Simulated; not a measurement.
**Ga2SbAs: the cell at several levels of theory**

Aim: relax Ga2SbAs as one 8-atom ordering (Pmn2_1) on the wurtzite lattice with PBE and r2SCAN and see how far the functionals disagree on the cell. This is a trial cell built on a prototype, not taken from a measured structure, and it needn't be the compound's ground state.

The runs shown are made with an electronic-structure code. PAW datasets, plane waves, zero pressure. Note: simulated data, non-magnetic, for a generated structure that need not be the stable one.

### 1 The cell

This is the cell as the run starts from it, not yet at rest; its lengths are not the crystal's.

It is orthorhombic, Pmn2_1 (No. 31); conventional cell a = 4.054 Å, b = 7.022 Å, c = 6.620 Å, 23.56 Å³ an atom. As has 4 Ga at 2.48 Å; Sb has 4 Ga at 2.48 Å; Ga has 3 As at 2.48 Å and 1 Sb at 2.48 Å; Ga has 3 Sb at 2.48 Å and 1 As at 2.48 Å.

Structure file:

```xyz
8
Lattice="4.0540 0.0000 0.0000 0.0000 7.0217 0.0000 0.0000 0.0000 6.6202" Properties=species:S:1:pos:R:3 pbc="T T T"
As    0.0000    6.4366    0.0000
Sb    2.0270    2.9257    0.0000
As    2.0270    0.5851    3.3101
Sb    0.0000    4.0960    3.3101
Ga    0.0000    6.4366    2.4826
Ga    2.0270    2.9257    2.4826
Ga    2.0270    0.5851    5.7926
Ga    0.0000    4.0960    5.7926
```

### 2 PBE: cell and atoms

Input file input.yaml:

```yaml
crystal:
  lattice:
    - [4.053987174, 0.0, 0.0]
    - [0.0, 7.0217117585, 0.0]
    - [0.0, 0.0, 6.6201610551]
  atoms:
    - { symbol: As, position: [0.0, 0.9166666667, 0.0] }
    - { symbol: Sb, position: [0.5, 0.4166666667, 0.0] }
    - { symbol: As, position: [0.5, 0.0833333333, 0.5] }
    - { symbol: Sb, position: [0.0, 0.5833333333, 0.5] }
    - { symbol: Ga, position: [0.0, 0.9166666667, 0.375] }
    - { symbol: Ga, position: [0.5, 0.4166666667, 0.375] }
    - { symbol: Ga, position: [0.5, 0.0833333333, 0.875] }
    - { symbol: Ga, position: [0.0, 0.5833333333, 0.875] }
kpoints:
  mp_grid: { grid: [6, 4, 4] }
hamiltonian:
  xc: pbe
scf:
  occupations: { method: fermi_dirac, width: 0.02 }
relax:
  f_tol: 0.005
  cell: {}
```

Run with:

```sh
$ dft run input.yaml --threads 2 --pin off --max-ram 29491MiB --backend cpu --events-out ev --progress --plain --runs-dir out
```

Standard output, shortened:

```text
[...]
Pseudopotentials: kind: paw
Pseudopotential: As, paw, valence charge 15, recommended cutoff 420 eV (normal), As.paw
Pseudopotential: Sb, paw, valence charge 15, recommended cutoff 420 eV (normal), Sb.paw
Pseudopotential: Ga, paw, valence charge 13, recommended cutoff 420 eV (normal), Ga.paw
Functional definition: PBE
[...]
Crystal: 8 atoms, lattice volume = 188.449 Å³
Basis set: ecut = 420 eV, 3677 PW (Γ), exchange–correlation on 60×96×90 points (8 copies of the dense FFT grid, shifted against one another)
Bands: 68, of which v1, the nominal top of the filled ones, is band 56 counted from 1 (55 counted from 0)
Symmetry: 4 space group operations
Space group: Pmn21 (ITA 31), of the structure as read, at distance tolerance 5.7e-5 Å
k-points: 36 of 96 (time reversal used)
[...]
SCF iter   1: F=—  HF=-37814.079832 eV  |F-HF|=—  |Δ(HF+E_count)|=         —  Δρ=1.56e-3  dr2=7.63e-3  ethr=1.77e-3  ⟨swp⟩=6.2  Hψ=9196  notcnv=0  defer=2
[...]
relax step   1: F+E_penalty+E_count = -37814.07132270 eV  Δ(F+E_penalty+E_count) = +0.000e0 eV  max|allowed force component| = 1.313e0 eV/Å  Δτ_max = 0.0000 Å  P = +9.662 GPa  Ω = 188.449 Å³  (8 SCF iters, dr2 threshold 1.00e-7 eV, accepted)
[...]
  atom   4  Sb     0.00000000    -0.00096048    -0.00107378
  atom   5  Ga     0.00000000    -0.00054112    -0.00081950
  atom   6  Ga    -0.00000000     0.00339337     0.00155963
  atom   7  Ga     0.00000000     0.00054112    -0.00081950
  atom   8  Ga     0.00000000    -0.00339337     0.00155963
[...]
--- Stress (GPa, compression-positive) ---
        0.007685      -0.000000       0.000000
       -0.000000      -0.007997       0.000000
        0.000000       0.000000       0.012391
  P = ⅓ Tr σ = 0.0040 GPa (0.040 kbar)
--- Relaxed structure (6 steps of the walk, 6 accepted, 1 SCFs on fresh bases) ---
  F+E_penalty+E_count = -37815.07617722 eV   max|allowed force component| = 3.393e-3 eV/Å   (the final SCF, on the basis selected at the relaxed cell)
  cell:  # Å, volume = 213.9938 Å³
    - [4.220479477695158, -1.4844014829458113e-32, -6.809181114430327e-34]
    - [-2.571058787255907e-32, 7.309444958898701, 3.461164712751451e-17]
    - [-1.1119392759794177e-33, 3.263231050307081e-17, 6.936733901914072]
  atoms:
    - { symbol: As, position: [3.1176505296071344e-35, 0.9255866752828456, -0.0038704285760139063] }
    - { symbol: Sb, position: [0.5, 0.41346539586459974, 0.004330624409376794] }
    - { symbol: As, position: [0.5, 0.07441332471715444, 0.496129571423986] }
    - { symbol: Sb, position: [-8.759113392705327e-35, 0.5865346041354003, 0.5043306244093768] }
    - { symbol: Ga, position: [1.0243708882994649e-34, 0.9277230124034841, 0.3617468084716842] }
    - { symbol: Ga, position: [0.5, 0.3984565134414588, 0.38779299569495296] }
    - { symbol: Ga, position: [0.5, 0.07227698759651602, 0.8617468084716844] }
    - { symbol: Ga, position: [-1.8260524530555522e-34, 0.6015434865585411, 0.8877929956949532] }
```

It took 1.9 min on 2 threads of AMD EPYC 7R13 (Zen 3), shared host; peak memory 0.88 GiB.

Step by step:

```
step  energy change (meV/atom)  largest force (eV/Å)  pressure (GPa)  volume (Å³/atom)
   1                       0.0                1.3134            9.66            23.556
   2                    -122.6                0.1833            0.38            26.537
   3                    -124.7                0.0433           -0.03            26.765
   4                    -124.8                0.0133           -0.02            26.759
   5                    -124.9                0.0073           -0.01            26.751
   6                    -124.9                0.0034           -0.01            26.749
   7                    -125.6                0.0034            0.00            26.749
```

Step 7 solves the same cell on a plane-wave basis chosen anew, so the energy can jump there without a move.

The table lists every geometry solved, with passes on a fresh basis, whose energies don't compare exactly with the rows above.

```
                       before   after    change
                a (Å)   4.054   4.220   +4.11 %
                b (Å)   7.022   7.309   +4.10 %
                c (Å)   6.620   6.937   +4.78 %
     volume (Å³/atom)  23.556  26.749  +13.56 %
shortest distance (Å)   2.483   2.485   +0.10 %
          space group  Pmn2_1  Pmn2_1      same
```

(Part 1 of 2 ends here.)
